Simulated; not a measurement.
# BaTiO3 under strain: Quadrupolar parameters

The cell is an entry of the Crystallography Open Database (COD), relaxed with PBE at fixed cell and then changed (z compressed by 1 %, ions relaxed).

```yaml
crystal:
  lattice:
    - [3.99980, 0.00000, 0.00000]
    - [0.00000, 3.99980, 0.00000]
    - [0.00000, 0.00000, 3.97782]
  atoms:
    - { symbol: Ba, position: [0.00000, 0.00000, 0.99924] }
    - { symbol: Ti, position: [0.50000, 0.50000, 0.48711] }
    - { symbol: O, position: [0.50000, 0.50000, 0.01825] }
    - { symbol: O, position: [0.50000, 0.00000, 0.51170] }
    - { symbol: O, position: [0.00000, 0.50000, 0.51170] }
```

Sites (sets of like atoms) are named by element and the number of their first atom in this list.

Computed with an electronic-structure code: DFT, PBE, plane waves and PAW, scalar-relativistic, 420 eV cutoff, Γ-centred 8×8×8 k-points, Fermi–Dirac smearing 0.02 eV.

V_zz is the principal component of the electric field gradient with the largest magnitude, η = (V_xx − V_yy)/V_zz and C_Q = eQV_zz/h.

Ba-137: I = 3/2, Q = 236.0 mb; 49Ti: I = 7/2, Q = 247.0 mb; 17O: I = 5/2, Q = -25.58 mb. Quadrupole moments are those of Pyykkö's year-2017 table.

```csv
site,atoms (order as listed),first shell,V_zz (10²¹ V/m²),η,C_Q (MHz)
Ba,1,12 O at 2.79–2.86 Å,-0.55,0.00,-3.15
Ti,2,6 O at 1.87–2.11 Å,-0.81,0.00,-4.83
O3,3,"2 Ti at 1.87–2.11 Å, angle 180°; also 4 Ba at 2.83 Å",1.60,0.00,-0.990
O4,"4, 5","2 Ti at 2.00 Å, angle 174°; also 4 Ba at 2.79–2.86 Å",2.77,0.13,-1.71
```

An axis of threefold or higher order runs through Ba, Ti and O3, so V_zz lies along it and η is zero. At O4 V_zz points along the line of its two bonds (within 1°).

Without spin–orbit coupling (the program notes it for Ba) the gradients can shift by some per cent, and by up to a factor of two, as the program warns.

The relaxation (6 steps) took 58 s of wall time (56 s of CPU time) and 0.56 GiB at its peak, on 1 thread of Intel Xeon Platinum 8488C (Sapphire Rapids) (x86_64; 16 cores open to the job, memory cap 3.0 GiB, no GPU), a shared host with a load of 0.4 a core.
